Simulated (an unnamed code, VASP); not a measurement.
**One calculation of GaS5, two programs**

```
Ga S
1.0
     5.95785    0.00000    0.00000
    -2.97893    5.15965    0.00000
     0.00000    0.00000    5.35730
Ga S
1 5
Cartesian
  0.0000 0.0000 2.6786
  -0.9966 1.7261 0.0000
  1.9824 3.4336 0.0000
  1.9931 0.0000 0.0000
  2.9789 1.7199 2.6786
  0.0000 3.4398 2.6786
```

Change from the starting cell: species swapped into the Mg5Sn type (P-62m, No. 189).

Alike in both runs: task relaxation of cell and atoms; functional PBE; k mesh 3 × 3 × 4; occupations gaussian, width 0.1 eV; no spin polarisation.

|  | VASP | unnamed code |
| --- | --- | --- |
| version | VASP 6.6.1 | unnamed code |
| potentials or method | VASP PAW PBE potentials, release 64 (Ga_d, S) | scalar-relativistic, plane waves, PAW |
| plane-wave cutoff (eV) | 600 | 420 |
| valence electrons in the cell | 43 | 43 |

The unnamed code gave:

- gap on the k mesh at the Fermi level, each at its own relaxed structure (eV): none
- relaxed volume (Å³/atom): 17.73
- relaxed cell length with the largest relative difference (Å): 3.406
- energy change over the relaxation (meV/atom): -951

Task: What did VASP give for the same quantities?

Result: gap on the k mesh at the Fermi level, each at its own relaxed structure (eV): none; relaxed volume (Å³/atom): 17.75; relaxed cell length with the largest relative difference (Å): 3.403; energy change over the relaxation (meV/atom): -951.

A gap of «none» marks a metal or a gap that the smearing closes.

Caveats: the k mesh is coarse (spacing up to 0.41 Å⁻¹), so the values aren't converged; the volume moved by over 15 % (VASP).

How long it took:

|  | VASP | unnamed code |
| --- | --- | --- |
| wall time | not given | 113 s |
| run on | 1 core | 1 thread |
| processor | Intel Xeon 6975P-C (Granite Rapids) | Intel Xeon at 2.5 GHz (Skylake/Cascade Lake) |
| launch command | `mpirun -np 1 vasp_std > vasp.out` | `dft run input.yaml --threads 1 --pin off --max-ram 2560MiB --backend cpu --events-out ev --progress --plain --runs-dir out` |

Each run was timed once on a host shared with other jobs, which can slow it. The unnamed code's time covers its whole relaxation, of 13 steps. The unnamed code was a development build. These times show the scale of the cost.
